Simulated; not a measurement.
**Structures of AuS3: which is lowest?**

Plane-wave DFT with scalar-relativistic PAW potentials, cutoff 420 eV, Γ-centred meshes chosen by cell and gap, Gaussian smearing with energies taken to zero width. Every cell was relaxed (cell and atoms) in a run of its own, within the symmetry of its start. Functional: PBE.

Relaxed structures (starts from databases or built by putting these elements on another compound's sites):
A. P6_3/mmc, 8 atoms in the computed cell, a = 4.347 Å, c = 10.499 Å; sites (symmetry × multiplicity) S -6m2 × 2 + 3m. × 4, Au -6m2 × 2; start: built
B. P6_3/mmc, 8 atoms in the computed cell, a = 7.031 Å, c = 3.374 Å; sites (symmetry × multiplicity) S mm2 × 6, Au -6m2 × 2; start: built

Problem. Rank them by energy. Could pressure change the order?

Solution.
| structure | group | E − E(lowest) (meV/atom) | V (Å³/atom) | gap on mesh (eV) |
| --- | --- | --- | --- | --- |
| A | P6_3/mmc | 0.0 | 21.48 | 0.00 |
| B | P6_3/mmc | 143 | 18.06 | 0.00 |

A is lowest, 143 meV/atom under B. B is denser by 3.42 Å³/atom, so pressure favours it: ΔE/ΔV, with ΔE in eV and 1 eV/Å³ = 160.2 GPa, gives about 7 GPa for equal enthalpy if both cells were rigid, a rough figure since the two compress differently. Other structures may lie lower than all of these, and vibrations aren't counted.

Spin-orbit coupling is left out, which matters for the bands of heavy elements.

Cost: of two timed runs behind this (PBE cell relaxation; inputs of 8 atoms), the shorter took 33 s of wall time and the longer 2.3 min, on one thread of Intel Xeon 6975P-C (Granite Rapids) or Intel Xeon Platinum 8259CL (Skylake/Cascade Lake). The hosts were shared, so the times are rough. The program was a development build.
